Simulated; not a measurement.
Relaxed sheet of InH2N (a trial structure of the chair type), cell area A = 10.879 Å²:

```
In N H
1.0
     3.54423    0.00000    0.00000
    -1.77211    3.06939    0.00000
     0.00000    0.00000   32.00000
In N H
1 1 2
Direct
  0.33333 0.66667 0.51251
  0.66667 0.33333 0.48766
  0.33333 0.66667 0.56639
  0.66667 0.33333 0.45563
```

Level of theory: DFT PBE+D3(BJ), scalar-relativistic, plane waves, PAW. Settings: cutoff 420 eV, Γ-centred mesh 9×9×1 on the computed 4-atom cell, Gaussian smearing of 0.02 eV; no spin polarisation. The sheet is isolated along c (Coulomb cut-off).

Under strain along x with y held, atoms relaxed, stress positive in compression; ΔE is the free energy at this smearing, of which the stress is the derivative:

| strain (%) | σxx (N/m) | σyy (N/m) | ΔE (meV/cell) | thickness (Å) |
| --- | --- | --- | --- | --- |
| -2 | 1.101 | 0.469 | 7.41 | 3.559 |
| +2 | -0.997 | -0.429 | 6.84 | 3.530 |

Question: Which in-plane elastic constants follow from the stresses?

Answer: Central differences over Δε = 0.04 give C11 = 52.4 N/m from the stress along the strain and C12 = 22.4 N/m from the stress across it. The sheet is hexagonal, so C22 = C11: Poisson's ratio is C12/C11 = 0.43, Young's modulus (C11² − C12²)/C11 = 43 N/m and the shear modulus (C11 − C12)/2 = 15.0 N/m.

Question: Do the energies agree?

Answer: The second difference [ΔE(−ε) + ΔE(+ε)]/(A·ε²) = (7.41 + 6.84) meV/(10.879 Å² × 0.0004) × 16.02 N/m per eV/Å² = 52.5 N/m should equal C11 = 52.4 N/m; they differ by 0.0 %, so the two routes agree. The stress in compression and in tension differ in size because of the third-order constants.

Question: The unstrained thickness between the outer atoms is 3.544 Å. How does it respond?

Answer: d ln t/dε = (3.530 − 3.559)/(3.544 × 0.04) = -0.20: the sheet thins as it is stretched, as its bonds turn towards the plane.

Question: The gap on the k mesh is 2.271 eV at −2 %, 2.284 eV unstrained and 2.192 eV at +2 %. What is its slope?

Answer: On the stretched side -46 meV a percent, on the compressed side 6 meV a percent. The slopes differ, though both band edges stay at the same k points of the mesh: the gap curves with strain, or bands of different character cross there.

The sheet is soft in the plane and resists shear much less than a change of area, which is what its large Poisson's ratio of 0.43 expresses. The likely reason is the polar In–N bond: its long, partly ionic character gives weak angular forces, so the bond angles adjust at little cost. Flattening of the buckled layer takes up part of the stretch, but by itself this would soften the response to area change and lower the ratio, so the weak shear stiffness must outweigh it.

The gap narrows under either sign of strain, though far more in tension. This suggests a degenerate band edge, probably nitrogen p states at the valence top, which uniaxial strain splits whichever its sign, added to an ordinary shift with bond length that reinforces the narrowing in tension and opposes it in compression. Equal biaxial strain would preserve the degeneracy and so test this reading. The positive elastic constants support stability against small homogeneous in-plane strains, not against finite-wavelength phonons or loss of hydrogen.

Wall time of the runs with 4 atoms in the input, where recorded: PBE+D3(BJ) cell relaxation, 9.7 s; PBE+D3(BJ) relaxation (3 runs), 53 to 62 s each. They ran on one thread (processor not recorded). Each time covers all that its run computed. The program was a development build.
